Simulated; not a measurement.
Ta started on a Si site next to H started in the widest void in β-Si3N4, 43 atoms, charge +1 (first site at 0.232, 0.406, 0.417 in fractions of the cell)

All numbers come from an electronic-structure code (PAW, plane waves, no spin–orbit coupling) at the single k point (¼, ¼, ¼) without its symmetry partners. The atoms were relaxed with PBEsol in a fixed cell; other functionals are single points on those atoms unless said otherwise. The valence top and gap of the host come from its small cell on a dense mesh, with the band extrema sought between the mesh points, lined up by the mean potential, PBEsol gap 4.19 eV, HSE06 gap 5.76 eV. The charge correction uses an assumed dielectric constant of 8.

Relaxed structure:

```xyz
43
Lattice="7.6247 0.0000 0.0000 -3.8124 6.6032 0.0000 0.0000 0.0000 8.7313" Properties=species:S:1:pos:R:3 pbc="T T T"
Si   -1.6246    5.0135    0.7237
Si   -1.6950    5.1149    3.6396
Si   -1.6250    5.0144    6.5550
Si    0.2160    2.6611    0.6571
Si    0.2148    2.6612    6.6207
Si    1.3518    5.4356    0.7182
Si    1.3605    5.4972    3.6402
Si    1.3513    5.4360    6.5616
Si    5.3852    1.5282    2.1433
Si    5.3843    1.5285    5.1353
Si    5.3938    1.5207    8.0050
Si    3.5458    3.9070    2.1703
Si    3.5454    3.9076    5.1075
Si    3.5591    3.8954    8.0045
Si    2.5153    1.0938    2.1207
Si    2.5133    1.0946    5.1553
Si    2.4493    1.0992    8.0043
Ta    0.3310    2.6329    3.6371
N    -0.0169    4.3629    0.7376
N    -0.0740    4.5290    3.6433
N    -0.0176    4.3631    6.5445
N     3.8167    2.2025    2.1624
N     3.8152    2.2027    5.1150
N     3.7970    2.1803    8.0045
N     2.4592    0.1259    0.7080
N     2.3726    0.2454    3.6380
N     2.4602    0.1271    6.5687
N     6.2520    1.9745    0.7190
N     6.1405    2.0011    3.6400
N     6.2503    1.9760    6.5601
N     2.7469    4.4064    0.7213
N     2.6598    4.3182    3.6392
N     2.7460    4.4064    6.5572
N     1.4058    6.4053    2.1710
N     1.4064    6.4056    5.1088
N     1.3847    6.3912    8.0057
N    -2.5023    4.6364    2.1887
N    -2.5032    4.6376    5.0897
N    -2.4691    4.5794    8.0047
N     1.1441    2.1353    1.9899
N     1.1391    2.1334    5.2853
N     1.0374    2.1135    8.0043
H     0.1675    0.4536    3.6341
```

Chemical potentials μ are those of reference phases of the elements at zero temperature by the same functional (the usual solids, diamond for C, grey Sn, and the molecules H2, N2, O2, F2, Cl2, Br2 and S8).

```
functional  E(defect) − E(host) − Σ nμ + q·E_VBM (eV)  monopole (eV)  alignment (eV)  formation energy at E_F = VBM (eV)  moment (μB)            wall time, shared host
    PBEsol                                       2.21           0.33            0.36                                2.90          1.0  61 s on NVIDIA H100 (relaxation)
```

Estimate the formation energy and moment that HSE06 gives on these atoms.

2.22 eV at E_F = VBM (1.50 eV before the monopole term 0.33 eV and the alignment 0.39 eV), moment 1.0 μB.

HSE06 one-electron levels near the gap (the ten most localised at most), from the host's valence top, not corrected for the charge's images:

```tsv
level (eV)	spin	filling	atoms sharing it	element of the atom with most weight
-0.10	up	1.00	5.9	H
3.15	down	0.00	3.2	H
4.26	up	0.00	3.5	Ta
4.29	down	0.00	3.7	Ta
4.86	up	0.00	3.7	Ta
4.86	down	0.00	3.8	Ta
5.25	up	0.00	6.9	Ta
5.25	down	0.00	6.9	Ta
5.76	up	0.00	7.4	Ta
5.81	down	0.00	7.6	Ta
```

All elements are taken at their own reference at once; growth conditions shift these energies, within the limits that competing phases set.

One k point and a cell of this size can leave errors of several tenths of an eV in such numbers.
